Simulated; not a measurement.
Single points with BLYP, PAW, spin-restricted, at the geometries given.

Problem. Rank them by the largest force on an atom, smallest first.
A.
KSbCl6 (420 eV, 3×3×4 mesh on the cell that ran, as a rule the primitive one, fermi-dirac 0.1 eV)
```cif
data_structure
_symmetry_space_group_name_H-M 'P 1'
_symmetry_Int_Tables_number 1
_cell_length_a 6.9617
_cell_length_b 7.0968
_cell_length_c 7.1023
_cell_angle_alpha 62.128
_cell_angle_beta 61.792
_cell_angle_gamma 92.114
_cell_volume 257.94
loop_
_atom_site_label
_atom_site_type_symbol
_atom_site_fract_x
_atom_site_fract_y
_atom_site_fract_z
_atom_site_occupancy
Sb1 Sb 0.00157 0.00718 0.99450 1
K1 K 0.74790 0.24791 0.50670 1
Cl1 Cl 0.25056 0.24829 0.50118 1
Cl2 Cl 0.75183 0.74504 0.50332 1
Cl3 Cl 0.24936 0.24996 0.00124 1
Cl4 Cl 0.25581 0.74430 0.99967 1
Cl5 Cl 0.75656 0.74515 0.00346 1
Cl6 Cl 0.74933 0.25478 0.99734 1
```
B.
BeTlS2 (420 eV, 10×10×10 mesh on the cell that ran, as a rule the primitive one, fermi-dirac 0.0256 eV)
Space group R3m:H (No. 160). a = 3.472 Å, b = 3.472 Å, c = 21.509 Å, α = 90.00°, β = 90.00°, γ = 120.00°
| atom | site | symmetry | x | y | z |
| --- | --- | --- | --- | --- | --- |
| Tl | 3a | 3m | 0.6667 | 0.3333 | 0.1666 |
| S | 3a | 3m | 0.3333 | 0.6667 | 0.2767 |
| Be | 3a | 3m | 0.0000 | 0.0000 | 0.0000 |
| S | 3a | 3m | 0.3333 | 0.6667 | 0.0567 |
C.
CaCd2 (420 eV, 3×4×3 mesh on the cell that ran, as a rule the primitive one, fermi-dirac 0.1 eV)
```
CELL_PARAMETERS angstrom
-2.52076 3.95976 4.22319
5.03512 0.01862 -0.02146
2.55030 3.97551 -4.22047
ATOMIC_POSITIONS crystal
Ca 0.29181 0.08398 0.24622
Ca 0.68828 0.00049 0.79722
Cd 0.90180 0.33291 0.21384
Cd 0.26679 0.29594 0.66929
Cd 0.10277 0.63974 0.78099
Cd 0.70705 0.61151 0.37093
```

Solution. B (0.20 eV/Å), C (1.11 eV/Å), A (1.23 eV/Å).

Origins: BeTlS2, a known structure type with other elements, at an estimated volume; CaCd2, a cell with some sites substituted; KSbCl6, a cell with a point defect. Caveats for one or more cells: many states at the Fermi level without spin polarisation, so a magnetic state may lie lower; forces of this functional can be a tenth off on these datasets; the k mesh is coarse if the cell is a metal; the exchange-correlation potential is rough where the density is thin.

Time and hardware: 3 timed runs behind this (inputs of 4 to 8 atoms) took 20 to 37 s of wall time each, on 2 threads of Arm Neoverse N1 (where recorded). Launch command: `dft run input.yaml --threads 2 --pin off --max-ram 2560MiB --backend cpu --events-out ev --progress --plain --runs-dir out`. Some hosts were shared, and the program was a development build.
